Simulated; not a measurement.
The calculation used an electronic-structure code, DFT PBE, scalar-relativistic, plane waves, PAW, and for the lanthanide a 4f-in-core norm-conserving potential. All cells share a 630 eV cutoff and Γ-centred k meshes spaced at most about 0.3 Å⁻¹ (about 0.25 or finer for metals, 2π included). No spin polarisation.

All energies are static (0 K, no zero-point motion).

Question: Which of these relaxed structures of Li₃Dy is the lowest in energy?
A.

```
CELL_PARAMETERS angstrom
4.59863 0.00000 0.00000
0.00000 4.59863 0.00000
0.00000 0.00000 4.59863
ATOMIC_POSITIONS crystal
Li 0.00000 0.50000 0.50000
Li 0.50000 0.00000 0.50000
Li 0.50000 0.50000 0.00000
Dy 0.00000 0.00000 0.00000
```

B.

```
CELL_PARAMETERS angstrom
4.12334 0.00000 0.00000
0.00000 4.12334 0.00000
0.00000 0.00000 6.00116
ATOMIC_POSITIONS crystal
Li 0.00000 0.00000 0.00000
Li 0.50000 0.50000 0.00000
Li 0.00000 0.00000 0.50000
Dy 0.50000 0.50000 0.50000
```

C.

```
CELL_PARAMETERS angstrom
5.38043 0.00000 0.00000
0.00000 5.38043 0.00000
0.00000 0.00000 3.28883
ATOMIC_POSITIONS crystal
Li 0.50000 0.50000 0.00000
Li 0.50000 0.00000 0.50000
Li 0.00000 0.50000 0.50000
Dy 0.00000 0.00000 0.00000
```

Answer: C. The next of these, A, lies 85 meV/atom higher. Forms: C P4/mmm; A Cu3Au (L1_2) type, Pm-3m; B P4/mmm. Counting all near atoms (those within 1.25 times the shortest distance at each site; a plus sign parts nearer from farther groups): C has Li 10+4, Dy 10+4; A has Li 12, Dy 12; B has Li 6, Dy 6. All come from invented guesses. Shaken at random and relaxed again, B falls into a cell with space group P4/mmm (No. 123), 0.36 eV/atom lower and the lowest form computed, so it is a saddle point or a shallow minimum. Even the lowest of the cells shown lies +0.18 eV/atom against the elements.

Cells without such a test can be saddle points. Some structure types and database cells were kept out of the candidates from the start, so a known form may be missing.

The lanthanide is trivalent by construction, without f bands, f moments or other valences. The reference runs of the other elements, and any phases without the lanthanide, used 420 eV, which shifts energies against them by under 10 meV/atom. The lanthanide's reference is the lowest of its hcp, dhcp and fcc cells.
